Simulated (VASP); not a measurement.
# CaO in VASP: notebook

Runs on CaO. Level: PBE. Tasks: relaxation of the atoms.

Everything below comes from runs of VASP 6.6.1. Logs are shortened: lines on timing, memory, paths and dates and some standing lists are left out, and cuts for length are marked.

## (1) Starting point

The cell holds a slab with vacuum, 22 atoms: a = 3.421 Å, b = 4.838 Å, c = 31.105 Å, α = 90.00°, β = 90.00°, γ = 90.00°.

The cell was built by a generator and needn't be a form met in nature.

## (2) Relaxation of the atoms, PBE

The input, INCAR:

```
ALGO = Fast
DIPOL = 0.5 0.5 0.500
EDIFF = 1E-6
EDIFFG = -0.01
ENCUT = 520
GGA = PE
IBRION = 2
IDIPOL = 3
ISIF = 2
ISMEAR = 0
KPAR = 8
LASPH = True
LCHARG = False
LDIPOL = True
LREAL = False
LWAVE = False
NELM = 120
NSW = 90
PREC = Accurate
SIGMA = 0.03
```

The input, KPOINTS:

```
k-points
0
Gamma
  8 5 1
```

The input, POSCAR:

```
CaO
1.0
    3.4209260200      0.0000000000      0.0000000000
    0.0000000000      4.8379200000      0.0000000000
    0.0000000000      0.0000000000     31.1046787000
Ca O
11 11
Direct
    0.0000000000      0.0000000000      0.2250465300
    0.5000000000      0.5000000000      0.2800375500
    0.0000000000      0.0000000000      0.3350285700
    0.5000000000      0.5000000000      0.3900195900
    0.0000000000      0.0000000000      0.4450073500
    0.5000000000      0.5000000000      0.4999983700
    0.0000000000      0.0000000000      0.5549893900
    0.5000000000      0.5000000000      0.6099804100
    0.0000000000      0.0000000000      0.6649714300
    0.5000000000      0.5000000000      0.7199624500
    0.0000000000      0.0000000000      0.7749534700
    0.0000000000      0.5000000000      0.2250465300
    0.5000000000      0.0000000000      0.2800375500
    0.0000000000      0.5000000000      0.3350285700
    0.5000000000      0.0000000000      0.3900195900
    0.0000000000      0.5000000000      0.4450073500
    0.5000000000      0.0000000000      0.4999983700
    0.0000000000      0.5000000000      0.5549893900
    0.5000000000      0.0000000000      0.6099804100
    0.0000000000      0.5000000000      0.6649714300
    0.5000000000      0.0000000000      0.7199624500
    0.0000000000      0.5000000000      0.7749534700
```

Potentials or basis: VASP PAW PBE potentials, release 64 (Ca_sv, O).

Command:

```
> cat potpaw_PBE.64/Ca_sv/POTCAR potpaw_PBE.64/O/POTCAR > POTCAR
> mpirun -np 8 vasp_std > vasp.out
```

OUTCAR:

```text
EDIFF = 1E-6
   EDIFFG = -0.01
   ENCUT = 520
   GGA = PE
   IBRION = 2
   ISIF = 2
   ISMEAR = 0
   LASPH = True
   LREAL = False
   NELM = 120
   NSW = 90
   PREC = Accurate

 ion  position               nearest neighbor table
   1  0.000  0.000  0.225-  12 2.42  12 2.42  13 2.42  13 2.42
   2  0.500  0.500  0.280-  13 2.42  13 2.42  14 2.42  14 2.42  12 2.42  12 2.42
   3  0.000  0.000  0.335-  14 2.42  14 2.42  13 2.42  13 2.42  15 2.42  15 2.42
   4  0.500  0.500  0.390-  16 2.42  16 2.42  15 2.42  15 2.42  14 2.42  14 2.42
   5  0.000  0.000  0.445-  15 2.42  15 2.42  16 2.42  16 2.42  17 2.42  17 2.42
   6  0.500  0.500  0.500-  17 2.42  17 2.42  18 2.42  16 2.42  16 2.42  18 2.42
   7  0.000  0.000  0.555-  18 2.42  18 2.42  19 2.42  19 2.42  17 2.42  17 2.42
   8  0.500  0.500  0.610-  19 2.42  19 2.42  18 2.42  18 2.42  20 2.42  20 2.42
   9  0.000  0.000  0.665-  20 2.42  20 2.42  21 2.42  21 2.42  19 2.42  19 2.42
  10  0.500  0.500  0.720-  21 2.42  21 2.42  20 2.42  20 2.42  22 2.42  22 2.42
  11  0.000  0.000  0.775-  22 2.42  22 2.42  21 2.42  21 2.42
  12  0.000  0.500  0.225-   1 2.42   1 2.42   2 2.42   2 2.42
  13  0.500  0.000  0.280-   2 2.42   2 2.42   3 2.42   3 2.42   1 2.42   1 2.42
  14  0.000  0.500  0.335-   3 2.42   3 2.42   2 2.42   2 2.42   4 2.42   4 2.42
  15  0.500  0.000  0.390-   5 2.42   5 2.42   4 2.42   4 2.42   3 2.42   3 2.42
  16  0.000  0.500  0.445-   4 2.42   4 2.42   5 2.42   5 2.42   6 2.42   6 2.42
  17  0.500  0.000  0.500-   6 2.42   6 2.42   7 2.42   5 2.42   5 2.42   7 2.42
  18  0.000  0.500  0.555-   7 2.42   7 2.42   8 2.42   8 2.42   6 2.42   6 2.42
  19  0.500  0.000  0.610-   8 2.42   8 2.42   7 2.42   7 2.42   9 2.42   9 2.42
  20  0.000  0.500  0.665-   9 2.42   9 2.42  10 2.42  10 2.42   8 2.42   8 2.42
  21  0.500  0.000  0.720-  10 2.42  10 2.42   9 2.42   9 2.42  11 2.42  11 2.42
  22  0.000  0.500  0.775-  11 2.42  11 2.42  10 2.42  10 2.42

  LATTYP: Found a simple orthorhombic cell.
 ALAT       =     3.4209260200
 B/A-ratio  =     1.4142135702
 C/A-ratio  =     9.0924733590

  Lattice vectors:

 A1 = (   3.4209260200,   0.0000000000,   0.0000000000)
 A2 = (   0.0000000000,   4.8379200000,   0.0000000000)
 A3 = (   0.0000000000,   0.0000000000,  31.1046787000)

Analysis of symmetry for initial positions (statically):
=====================================================================
 Subroutine PRICEL returns:
 Original cell was already a primitive cell.

 Routine SETGRP: Setting up the symmetry group for a
 simple orthorhombic supercell.

 Subroutine GETGRP returns: Found  8 space group operations
 (whereof  8 operations were pure point group operations)
 out of a pool of  8 trial point group operations.

The static configuration has the point symmetry D_2h.

Analysis of symmetry for dynamics (positions and initial velocities):
=====================================================================
 Subroutine PRICEL returns:
 Original cell was already a primitive cell.

 Routine SETGRP: Setting up the symmetry group for a
 simple orthorhombic supercell.

 Subroutine GETGRP returns: Found  8 space group operations
 (whereof  8 operations were pure point group operations)
 out of a pool of  8 trial point group operations.

The dynamic configuration has the point symmetry D_2h.

 Subroutine INISYM returns: Found  8 space group operations
 (whereof  8 operations are pure point group operations),
 and found     1 'primitive' translations

----------------------------------------------------------------------------------------

                                     Primitive cell

  volume of cell :     514.7876

  direct lattice vectors                    reciprocal lattice vectors
     3.420926020  0.000000000  0.000000000     0.292318511  0.000000000  0.000000000
     0.000000000  4.837920000  0.000000000     0.000000000  0.206700400  0.000000000
     0.000000000  0.000000000 31.104678700     0.000000000  0.000000000  0.032149504

  length of vectors
     3.420926020  4.837920000 31.104678700     0.292318511  0.206700400  0.032149504
[... 105 lines left out ...]
   ISPIN  =      1    spin polarized calculation?
   LNONCOLLINEAR =      F non collinear calculations
   LSORBIT =      F    spin-orbit coupling
   LASPH  =      T    aspherical Exc in radial PAW
   ENCUT  =  520.0 eV  38.22 Ry    6.18 a.u.   6.36  9.00 57.83*2*pi/ulx,y,z
   NELM   =    120;   NELMIN=  2; NELMDL= -5     # of ELM steps
   EDIFF  = 0.1E-05   stopping-criterion for ELM
   LREAL  =      F    real-space projection
   EDIFFG = -.1E-01   stopping-criterion for IOM
   NSW    =     90    number of steps for IOM
   IBRION =      2    ionic relax: 0-MD 1-quasi-New 2-CG
   NFREE  =      1    steps in history (QN), initial steepest desc. (CG)
   ISIF   =      2    stress and relaxation
   ISYM   =      2    0-nonsym 1-usesym 2-fastsym
   POTIM  = 0.5000    time-step for ionic-motion
   TEBEG  =    0.0;   TEEND  =   0.0 temperature during run
   PSTRESS=    0.0 pullay stress
   NELECT =     176.0000    total number of electrons
   NUPDOWN=      -1.0000    fix difference up-down
   EMIN   =  10.00;   EMAX   =-10.00  energy-range for DOS
   EFERMI =   0.00;   METHOD = LEGACY
   ISMEAR =     0;   SIGMA  =   0.03  broadening in eV -4-tet -1-fermi 0-gaus
   EFERMI_NEDOS =   21; number of points for ismear=-14 and -15
   IALGO  =     68    algorithm
   IMIX   =      4    mixing-type and parameters
     AMIX     =   0.40;   BMIX     =  1.00
     AMIX_MAG =   1.60;   BMIX_MAG =  1.00
  volume/ion in A,a.u.               =      23.40       157.91
  Fermi-wavevector in a.u.,A,eV,Ry     =   1.144730  2.163226 17.829163  1.310407
  Thomas-Fermi vector in A             =   2.281421
   LORBIT       =      0    0 simple, 1 ext, 2 COOP (PROOUT), +10 PAW based schemes
   GGA     = PE    functional components
   LHFCALC =     F    Hartree Fock is set to
   AEXX    =    0.0000 exact exchange contribution
   IVDW    =     0    specifies the selected vdW correction
   LEPSILON=     F    determine dielectric tensor
   LRPA    =     F    only Hartree local field effects (RPA)
 conjugate gradient relaxation of ions
 non-spin polarized calculation
 RMM-DIIS sequential band-by-band and
 Gauss-broadening in eV      SIGMA  =   0.03
  energy-cutoff  :      520.00
  volume of cell :      514.79
 maximum number of plane-waves:     13926
 NGX is ok and might be reduce to    28
   NGX = 13   NGY = 17   NGZ =115

--------------------------------------- Ionic step        1  -------------------------------------------

 number of electron     175.9999942 magnetization

 Free energy of the ion-electron system (eV)
  ---------------------------------------------------
  ext. energy  EPLUGINS =         0.00000000
  ---------------------------------------------------
  free energy    TOTEN  =      -137.48143308 eV

  energy without entropy =     -137.48143308  energy(sigma->0) =     -137.48143308

------------------------ aborting loop because EDIFF is reached ----------------------------------------

  FORCE on cell =-STRESS in cart. coord.  units (eV):
  Direction    XX          YY          ZZ          XY          YZ          ZX
  --------------------------------------------------------------------------------------
  -------------------------------------------------------------------------------------
  Total        2.6377223    -10.7929437     -4.2079624      0.0000000      0.0000000      0.0000000
  in kB        8.2094029    -33.5909595    -13.0964727      0.0000000      0.0000000      0.0000000
  external PRESSURE =     -12.8260098 kB  Pullay stress =       0.0000000 kB
[... 149 lines left out ...]
  FREE ENERGIE OF THE ION-ELECTRON SYSTEM (eV)
  ---------------------------------------------------
  free  energy   TOTEN  =      -137.8163731310 eV

  energy  without entropy=     -137.8163731310  energy(sigma->0) =     -137.81637313

[... ionic steps 4 to 12 ...]

--------------------------------------- Ionic step       13  -------------------------------------------

 number of electron     175.9999943 magnetization

------------------------ aborting loop because EDIFF is reached ----------------------------------------
[... 53 lines left out ...]
 number of electron     175.9999943 magnetization

------------------------ aborting loop because EDIFF is reached ----------------------------------------

 vacuum level on the upper side and lower side of the slab       (xc-potential included)        -0.004        -0.025

  FORCE on cell =-STRESS in cart. coord.  units (eV):
  Direction    XX          YY          ZZ          XY          YZ          ZX
  --------------------------------------------------------------------------------------
  -------------------------------------------------------------------------------------
  Total        5.0241965     -7.9621366     -0.8050512      0.0000000      0.0000000      0.0000000
  in kB       15.6368444    -24.7806173     -2.5055669      0.0000000      0.0000000      0.0000000
  external PRESSURE =      -3.8831132 kB  Pullay stress =       0.0000000 kB
[... 43 lines left out ...]
--------------------------------------- Ionic step       15  -------------------------------------------

 number of electron     175.9999944 magnetization

 dipolmoment           0.000000      0.000000      0.001937 electrons x Angstroem

 Free energy of the ion-electron system (eV)
  ---------------------------------------------------
  ext. energy  EPLUGINS =         0.00000000
  ---------------------------------------------------
  free energy    TOTEN  =      -137.83481221 eV

  energy without entropy =     -137.83481221  energy(sigma->0) =     -137.83481221

 E-fermi :   0.4881     XC(G=0):  -6.7542

 val. band max:        0.2571957935   @ k =   0.0000   0.0000   0.0000
 cond. band min:       2.4679060023   @ k =   0.0000   0.0000   0.0000
 fundamental gap:      2.2107102088
 Fermi energy:         0.4881315183

 k-point     1 :       0.0000    0.0000    0.0000
  band No.  band energies     occupation
      1     -38.9689      2.00000
      2     -38.9477      2.00000
      3     -38.2227      2.00000
      4     -38.2015      2.00000
      5     -38.0630      2.00000
      6     -38.0324      2.00000
[... 1534 lines left out ...]
     99       5.8559      0.00000
    100       6.0635      0.00000
 [bands above 100 left out]

------------------------ aborting loop because EDIFF is reached ----------------------------------------

 vacuum level on the upper side and lower side of the slab       (xc-potential included)         0.001        -0.019

  FORCE on cell =-STRESS in cart. coord.  units (eV):
  Direction    XX          YY          ZZ          XY          YZ          ZX
  --------------------------------------------------------------------------------------
  -------------------------------------------------------------------------------------
  Total        5.0367020     -7.9498577     -0.7768293      0.0000000      0.0000000      0.0000000
  in kB       15.6757654    -24.7424017     -2.4177316      0.0000000      0.0000000      0.0000000
  external PRESSURE =      -3.8281226 kB  Pullay stress =       0.0000000 kB
[... 37 lines left out ...]
  FREE ENERGIE OF THE ION-ELECTRON SYSTEM (eV)
  ---------------------------------------------------
  free  energy   TOTEN  =      -137.8348122073 eV

  energy  without entropy=     -137.8348122073  energy(sigma->0) =     -137.83481221

 reached required accuracy - stopping structural energy minimisation

 vacuum level on the upper side and lower side of the slab         3.897         3.876
```

It took 25 min on 8 MPI ranks of Intel Xeon 6975P-C (Granite Rapids), shared host; peak memory 0.97 GiB.

What came out:

| Quantity | Value |
| --- | --- |
| Free energy | -137.8348 eV |
| Energy gained by relaxing | 16.1 meV/atom |
| Ionic steps | 15 |
| Largest force after relaxing | 0.009 eV/Å |
| Band gap on the k mesh | 2.21 eV, direct |

Forces in eV/Å, atoms in the order of the input:
```
Ca   0.000  0.000  0.009
Ca   0.000  0.000  0.003
Ca   0.000  0.000  0.005
Ca   0.000  0.000 -0.001
Ca   0.000  0.000  0.006
Ca   0.000  0.000  0.000
Ca   0.000  0.000 -0.006
Ca   0.000  0.000  0.001
Ca   0.000  0.000 -0.005
Ca   0.000  0.000 -0.003
Ca   0.000  0.000 -0.009
O    0.000  0.000  0.002
O    0.000  0.000  0.008
O    0.000  0.000  0.002
O    0.000  0.000  0.004
O    0.000  0.000 -0.003
O    0.000  0.000  0.000
O    0.000  0.000  0.003
O    0.000  0.000 -0.004
O    0.000  0.000 -0.002
O    0.000  0.000 -0.008
O    0.000  0.000 -0.002
```

The path:
| step | energy change (eV) | largest force (eV/Å) | pressure (GPa) |
| --- | --- | --- | --- |
| 1 | 0.0000 | 0.9511 | -1.28 |
| 2 | -0.2014 | 0.5656 | -1.06 |
| 3 | -0.3349 | 0.2800 | -0.47 |
| 4 | -0.3351 | 0.2539 | -0.49 |
| 5 | -0.3472 | 0.1287 | -0.43 |
| 6 | -0.3473 | 0.1331 | -0.42 |
| 7 | -0.3514 | 0.0549 | -0.41 |
| 8 | -0.3521 | 0.0489 | -0.41 |
| 9 | -0.3530 | 0.0326 | -0.40 |
| 10 | -0.3531 | 0.0406 | -0.40 |
| 11 | -0.3533 | 0.0222 | -0.39 |
| 12 | -0.3533 | 0.0150 | -0.39 |
| 13 | -0.3533 | 0.0169 | -0.39 |
| 14 | -0.3533 | 0.0158 | -0.39 |
| 15 | -0.3534 | 0.0089 | -0.38 |

Final structure:
```
Ca O
1.0
     3.42093    0.00000    0.00000
     0.00000    4.83792    0.00000
     0.00000    0.00000   31.10468
Ca O
11 11
Direct
  0.00000 0.00000 0.22800
  0.50000 0.50000 0.27709
  0.00000 0.00000 0.33537
  0.50000 0.50000 0.38935
  0.00000 0.00000 0.44496
  0.50000 0.50000 0.50000
  0.00000 0.00000 0.55504
  0.50000 0.50000 0.61065
  0.00000 0.00000 0.66463
  0.50000 0.50000 0.72291
  0.00000 0.00000 0.77200
  0.00000 0.50000 0.22895
  0.50000 0.00000 0.27649
  0.00000 0.50000 0.33589
  0.50000 0.00000 0.38902
  0.00000 0.50000 0.44513
  0.50000 0.00000 0.50000
  0.00000 0.50000 0.55487
  0.50000 0.00000 0.61098
  0.00000 0.50000 0.66411
  0.50000 0.00000 0.72351
  0.00000 0.50000 0.77105
```

A hybrid or GW would open this gap; PBE tends to underestimate it.

## (3) Relaxation of the atoms, PBE

The input, INCAR:

```
PREC = Accurate
ENCUT = 520
EDIFF = 1E-7
ISMEAR = 0
SIGMA = 0.03
LREAL = F
LASPH = T
NELM = 120
ALGO = Normal
ISIF = 2
LWAVE = F
LCHARG = F
LDIPOL = T
IDIPOL = 3
DIPOL = 0.5 0.5 0.500
GGA = PE
IBRION = 2
NSW = 90
EDIFFG = -0.01
KPAR = 8
```

The input, KPOINTS:

```
regular mesh
0
Gamma
  8 5 1
```

POSCAR is that of step 2.

Potentials or basis: VASP PAW PBE potentials, release 64 (Ca_sv, O).

Command:

```
> cat potpaw_PBE.64/Ca_sv/POTCAR potpaw_PBE.64/O/POTCAR > POTCAR
> mpirun -np 8 vasp_std > vasp.out
```

Run time: 20 min. Hardware: 8 MPI ranks of AMD EPYC 9R45 (Zen 5), shared host; peak memory 0.96 GiB.

Results (log left out):

- Free energy: -137.8348 eV
- Energy gained by relaxing: 16.1 meV/atom
- Ionic steps: 12
- Largest force after relaxing: 0.009 eV/Å
- Band gap on the k mesh: 2.21 eV, direct

Forces on the atoms (eV/Å):
```
Ca   0.000  0.000  0.009
Ca   0.000  0.000  0.004
Ca   0.000  0.000  0.005
Ca   0.000  0.000 -0.002
Ca   0.000  0.000  0.006
Ca   0.000  0.000  0.000
Ca   0.000  0.000 -0.006
Ca   0.000  0.000  0.002
Ca   0.000  0.000 -0.005
Ca   0.000  0.000 -0.004
Ca   0.000  0.000 -0.009
O    0.000  0.000  0.004
O    0.000  0.000  0.008
O    0.000  0.000  0.002
O    0.000  0.000  0.003
O    0.000  0.000 -0.003
O    0.000  0.000  0.000
O    0.000  0.000  0.003
O    0.000  0.000 -0.003
O    0.000  0.000 -0.002
O    0.000  0.000 -0.008
O    0.000  0.000 -0.004
```

The path:
```
step  energy change (eV)  largest force (eV/Å)  pressure (GPa)
   1              0.0000                0.9511           -1.28
   2             -0.2013                0.5665           -1.06
   3             -0.3350                0.2714           -0.48
   4             -0.3471                0.1190           -0.41
   5             -0.3471                0.1222           -0.41
   6             -0.3513                0.0524           -0.41
   7             -0.3521                0.0495           -0.41
   8             -0.3530                0.0319           -0.40
   9             -0.3531                0.0387           -0.40
  10             -0.3533                0.0163           -0.39
  11             -0.3533                0.0129           -0.39
  12             -0.3534                0.0085           -0.39
```

Final structure:
```
CELL_PARAMETERS angstrom
3.42093 0.00000 0.00000
0.00000 4.83792 0.00000
0.00000 0.00000 31.10468
ATOMIC_POSITIONS crystal
Ca 0.00000 0.00000 0.22799
Ca 0.50000 0.50000 0.27707
Ca 0.00000 0.00000 0.33537
Ca 0.50000 0.50000 0.38936
Ca 0.00000 0.00000 0.44496
Ca 0.50000 0.50000 0.50000
Ca 0.00000 0.00000 0.55504
Ca 0.50000 0.50000 0.61064
Ca 0.00000 0.00000 0.66463
Ca 0.50000 0.50000 0.72293
Ca 0.00000 0.00000 0.77201
O 0.00000 0.50000 0.22893
O 0.50000 0.00000 0.27649
O 0.00000 0.50000 0.33589
O 0.50000 0.00000 0.38903
O 0.00000 0.50000 0.44513
O 0.50000 0.00000 0.50000
O 0.00000 0.50000 0.55487
O 0.50000 0.00000 0.61097
O 0.00000 0.50000 0.66411
O 0.50000 0.00000 0.72351
O 0.00000 0.50000 0.77107
```

Levels at points of the mesh, in eV from the valence-band top:
| k point | band 86 | band 87 | band 88 | band 89 | band 90 | band 91 |
| --- | --- | --- | --- | --- | --- | --- |
| (0.00, 0.00, 0.00) | -0.39 | -0.02 | 0.00 | 2.21 | 2.24 | 3.21 |
| (0.50, 0.00, 0.00) | -0.44 | -0.26 | -0.24 | 3.16 | 3.24 | 3.48 |
